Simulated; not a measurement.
Level of theory: DFT PBE, scalar-relativistic, plane waves, PAW. All cells share a 420 eV cutoff and Γ-centred k meshes spaced about 0.3 Å⁻¹ or finer (0.25 for metals, 2π included). No spin polarisation.

All energies are static (0 K, no zero-point motion).

Compare these two cells of Zn2CdN2, each relaxed at this level.

A.

```
CELL_PARAMETERS angstrom
-2.57783 2.57783 6.02207
2.57783 -2.57783 6.02207
2.57783 2.57783 -6.02207
ATOMIC_POSITIONS crystal
Zn 0.10797 0.10797 0.00000
Zn 0.89203 0.89203 0.00000
Zn 0.64203 0.14203 0.50000
Zn 0.85797 0.35797 0.50000
Cd 0.50000 0.50000 0.00000
Cd 0.25000 0.75000 0.50000
N 0.37500 0.86651 0.99151
N 0.87500 0.38349 0.00849
N 0.13349 0.12500 0.50849
N 0.61651 0.62500 0.49151
```

B.

```
CELL_PARAMETERS angstrom
0.00000 3.83031 4.63614
3.70782 0.00000 4.63614
3.70782 3.83031 0.00000
ATOMIC_POSITIONS crystal
Zn 0.35035 0.35035 0.64965
Zn 0.64965 0.64965 0.35035
Zn 0.89965 0.89965 0.60035
Zn 0.60035 0.60035 0.89965
Cd 0.00000 0.00000 0.00000
Cd 0.25000 0.25000 0.25000
N 0.71133 0.28867 0.71133
N 0.28867 0.71133 0.28867
N 0.53867 0.96133 0.53867
N 0.96133 0.53867 0.96133
```

Question: Which form is favoured at zero pressure, and by what margin per atom?

Answer: B is lower, by 50 meV/atom. A has space group I-42d (No. 122), 16.0 Å³/atom and a gap of 0.21 eV on its mesh; B has space group Fddd (No. 70), 13.2 Å³/atom and a gap of 0.02 eV. Counting N atoms around Cd and Zn (those within 1.25 times the shortest such distance or 1.15 times the sum of covalent radii), A has Zn 2, Cd 4 and B has Zn 4, Cd 2. The denser one is the lower, and pressure would at first widen the difference. Even the lower one lies +0.35 eV/atom against the reference forms of the elements (uncorrected), so neither is stable at this level. Both come from trial cells of a structure search, whose lowest cell (P3m1, 22.6 Å³/atom) lies 164 meV/atom below the lower of the two.

Kohn–Sham gaps at this level usually fall short of measured ones. Small gaps are read on the mesh alone, and bands can cross between its points. Cells relaxed within their symmetry can be saddle points. Some candidate types were left out of the draw beforehand, so a known form may be missing.

Time and hardware: 3 of the runs behind this (PBE cell relaxation; inputs of 5 to 10 atoms) needed 3 to 8.2 min of wall time each, on one thread of Intel Xeon Platinum 8375C (Ice Lake). Launch command: `dft run input.yaml --threads 1 --pin off --max-ram 2560MiB --backend cpu --events-out ev --progress --plain --runs-dir out`. The hosts were shared, and the program was a development build.
